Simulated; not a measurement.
## Electric field gradients in TeRhO

Level of theory: DFT PBEsol, scalar-relativistic, plane waves, PAW. Settings: 420 eV plane-wave cutoff, Γ-centred 15×15×10 mesh, Fermi-Dirac smearing of 0.15 eV. No spin polarisation.

Equilibrium structure at this level:
```
Te Rh O
1.0
     3.43809    0.00000    0.00000
    -1.71904    2.97747    0.00000
     0.00000    0.00000    4.63185
Te Rh O
1 1 1
Direct
  0.33333 0.66667 0.30021
  0.00000 0.00000 0.95174
  0.66667 0.33333 0.74805
```

The cell was built by swapping an element in a database structure (itself possibly hypothetical) and relaxing; it need not be the stable form of this composition. In a metal these results depend on the k mesh and the smearing. Spin polarisation was left out, and a magnetic state may lie lower. A semilocal functional can close a gap that the real compound has. Spin–orbit coupling is left out, which matters for gradients at heavy nuclei.

Question: Give V_zz (10²¹ V/m²) and the asymmetry η at each distinct site.

Answer:
```csv
atom,V_zz,η
Te (atom 1),-20.36,0.00
Rh (atom 2),3.54,0.00
O (atom 3),1.47,0.00
```

Timing: the run behind this (3 atoms in its input, 3 SCF iterations) took 11 s of wall time on one thread (processor not recorded). The program was a development build.
